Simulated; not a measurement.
Theory: DFT PBE, scalar-relativistic, plane waves, PAW, and for the lanthanide a 4f-in-core norm-conserving potential. Cutoff 690 eV, Γ-centred meshes of about 0.25 Å⁻¹ or finer for metals and 0.3 Å⁻¹ for insulators (2π included), Gaussian smearing. No spin polarisation.

These are static total energies at zero pressure.

Compare these two cells of SmAl2F, each relaxed at this level.

1.

```
CELL_PARAMETERS angstrom
3.64805 0.00000 0.00000
0.00000 3.64805 0.00000
0.00000 0.00000 5.80680
ATOMIC_POSITIONS crystal
Sm 0.50000 0.50000 0.00000
Al 0.00000 0.50000 0.50000
Al 0.50000 0.00000 0.50000
F 0.00000 0.00000 0.00000
```

2.

```
CELL_PARAMETERS angstrom
3.23997 0.00000 0.00000
0.00000 3.23997 0.00000
0.00000 0.00000 8.00017
ATOMIC_POSITIONS crystal
Sm 0.00000 0.00000 0.50000
Al 0.50000 0.50000 0.76881
Al 0.50000 0.50000 0.23119
F 0.50000 0.50000 0.00000
```

Question: Which form is favoured at zero pressure, and by what margin per atom?

Answer: Cell 1 is lower, by 10 meV/atom. Cell 1 has space group P4/mmm (No. 123), 19.3 Å³/atom and no gap on its mesh; cell 2 has space group P4/mmm (No. 123), 21.0 Å³/atom and no gap. Counting Al or Sm atoms around F (for each partner element, those within 1.25 times its shortest distance or 1.15 times the sum of covalent radii, where it is the nearest in units of that sum or under 1.3), cell 1 has F 4 and cell 2 has F 2. The denser one is the lower, and pressure would at first widen the difference. In cell 1, Sm is surrounded by 4 F at 2.58 Å, 8 Al at 3.43 Å and 4 Sm at 3.65 Å; Al has 4 Al at 2.58 Å, 4 F at 3.43 Å and 4 Sm at 3.43 Å; F has 4 Sm at 2.58 Å. In cell 2, Sm has 8 Al at 3.14 Å and 4 Sm at 3.24 Å; Al is surrounded by 1 F at 1.85 Å, 4 Sm at 3.14 Å, 4 Al at 3.24 Å and 1 Al at 3.70 Å; around F lie 2 Al at 1.85 Å. Both come from trial cells of a structure search, whose lowest cell (I4/mmm, 18.3 Å³/atom) lies 0.35 eV/atom below the lower of the two.

The k mesh leaves some 4 meV/atom of noise in the energy of each metallic cell. Cells relaxed within their symmetry can be saddle points. Some structure types and database cells were kept out of the candidates from the start, so a known form may be missing.

The lanthanide is trivalent by construction, without f bands, f moments or other valences.

Time and hardware: 3 of the runs behind this (PBE cell relaxation; inputs of 4 to 8 atoms) took 73 s to 4.4 min of wall time each, on one thread of Intel Xeon Platinum 8375C (Ice Lake). Launch command: `dft run input.yaml --threads 1 --pin off --max-ram 2816MiB --backend cpu --events-out ev --progress --plain --runs-dir out`. The hosts were shared, so the times are rough. The program was a development build.
